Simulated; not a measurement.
An input for a plane-wave PAW code:

```yaml
crystal:
  lattice:
    - [2.1453366038, -5.3034862795, 0.0]
    - [2.1453366038, 5.3034862795, 0.0]
    - [0.0, 0.0, 3.8486256607]
  atoms:
    - { symbol: "Y", position: [0.8596028991, 0.1403971009, 0.25] }
    - { symbol: "Y", position: [0.1403971009, 0.8596028991, 0.75] }
    - { symbol: Si, position: [0.5759781594, 0.4240218406, 0.25] }
    - { symbol: Si, position: [0.4240218406, 0.5759781594, 0.75] }
basis:
  ecutwfc: 420
  ecutrho_ratio: 4
kpoints:
  mp_grid: { grid: [8, 8, 8] }
hamiltonian:
  xc: pbesol
scf:
  occupations: { method: gaussian, width: 0.05 }
output:
  forces: true
  stress: true
  eigenvalues: true
  write_density: true
  write_potential: true
  elf: true
  volumetric_format: npy
relax:
  f_tol: 0.01
  max_steps: 40
  cell: { stress_tol: 0.1, fix: [volume] }
```

Launched as:
```sh
dft run input.yaml --threads 4 --pin off --max-ram 4096MiB --backend cpu --events-out ev --progress --plain --runs-dir out
```

The start was a prototype's sites filled with these elements, not a measured cell.

Question: Predict the main results.

Answer: Energy lowered by 0.0 meV/atom, pressure -3.5 GPa, gap on the mesh zero (metallic) (PBEsol, scalar-relativistic).

Output, machine lines left out:

```
Pseudopotentials: kind: paw
Pseudopotential: Y, paw, valence charge 11, recommended cutoff 420 eV (normal), Y.paw
Pseudopotential: Si, paw, valence charge 4, recommended cutoff 420 eV (normal), Si.paw
Crystal: 4 atoms, lattice volume = 87.578 Å³
Basis set: ecut = 420 eV, 1719 PW (Γ), exchange–correlation on 80×80×54 points (8 copies of the dense FFT grid, shifted against one another)
Bands: 19, of which v1, the nominal top of the filled ones, is band 15 counted from 1 (14 counted from 0)
Symmetry: 8 space group operations
Space group: Cmcm (ITA 63), of the structure as read, at distance tolerance 4.4e-5 Å
k-points: 105 of 512
Initial density: superposition of atomic densities (neutral atoms: chi_scale 0, normalization atom), corrected by the library's trained network
Initial wavefunctions: pseudopotential atomic-orbital guess
Functional: x = pbesol(κ = 0.804, μ = 0.12346), c = pbesol(β = 0.046)
```

SCF trace (energy estimate counted from the last row; the run made several SCF loops, for ionic steps, more bands or searches for a lower state, numbered loop.iteration):
| iteration | ΔE (eV) | density residual (eV) |
| --- | --- | --- |
| 1.1 | -0.005 | 1.90e-2 |
| 1.2 | -1.4e-03 | 6.90e-3 |
| 1.3 | 5.2e-05 | 1.70e-4 |
| 1.4 | 9.1e-05 | 7.99e-6 |
| 1.5 | 9.5e-05 | 3.23e-7 |
| 1.6 | 9.5e-05 | 1.14e-8 |
| 2.1 | -8.6e-05 | 1.39e-3 |
| 2.2 | 1.3e-04 | 5.99e-4 |
| 2.3 | 2.8e-04 | 2.05e-6 |
| 2.4 | 2.9e-04 | 3.26e-7 |
| 2.5 | 2.9e-04 | 2.22e-9 |
| 3.1 | -1.5e-04 | 5.60e-4 |
| 3.2 | -4.3e-05 | 1.44e-4 |
| 3.3 | -5.0e-06 | 3.78e-7 |
| 3.4 | -1.0e-06 | 3.67e-8 |
| 3.5 | -1.0e-06 | 4.16e-10 |
| 3.6 | -1.0e-06 | 2.06e-11 |
| 4.1 | -4.0e-06 | 1.62e-10 |
| 4.2 | 0.000 | 5.00e-11 |
| 4.3 | 0.000 | 2.44e-11 |

```
SCF converged after 3 iterations
Free energy (F): -8836.815304 eV
E sigma→0 (E₀):  -8836.814352 eV
Entropy (-TS):   -0.001905 eV (-0.476 meV/atom)
Fermi energy:    10.294911 eV
--- Forces (eV/Å), atoms counted from 1 ---
  atom   1  Y      0.00000000     0.00008311     0.00000000
  atom   2  Y      0.00000000    -0.00008311     0.00000000
  atom   3  Si     0.00000000     0.00305871     0.00000000
  atom   4  Si     0.00000000    -0.00305871     0.00000000
--- Stress (GPa, compression-positive) ---
       -3.451272       0.000000       0.000000
        0.000000      -3.453946       0.000000
        0.000000       0.000000      -3.458516
  P = ⅓ Tr σ = -3.4546 GPa (-34.546 kbar)
--- Relaxed structure (3 steps of the walk, 2 accepted, 1 SCFs on fresh bases) ---
  F+E_penalty+E_count = -8836.81530414 eV   max|allowed force component| = 3.059e-3 eV/Å   (the final SCF, on the basis selected at the relaxed cell)
  cell:  # Å, volume = 87.5775 Å³
    - [2.14546, -5.30437, 0.00000]
    - [2.14546, 5.30437, 0.00000]
    - [0.00000, 0.00000, 3.84775]
  atoms:
    - { symbol: Y, position: [0.85988, 0.14012, 0.25] }
    - { symbol: Y, position: [0.14012, 0.85988, 0.75] }
    - { symbol: Si, position: [0.57593, 0.42407, 0.25] }
    - { symbol: Si, position: [0.42407, 0.57593, 0.75] }
```

Wall time of the runs with 4 atoms in the input: PBEsol single point, 23 s; PBEsol fixed-volume relaxation, 25 s. They ran on 4 threads (processor not recorded). The times give a sense of scale, and aren't a controlled comparison. The program was a development build.
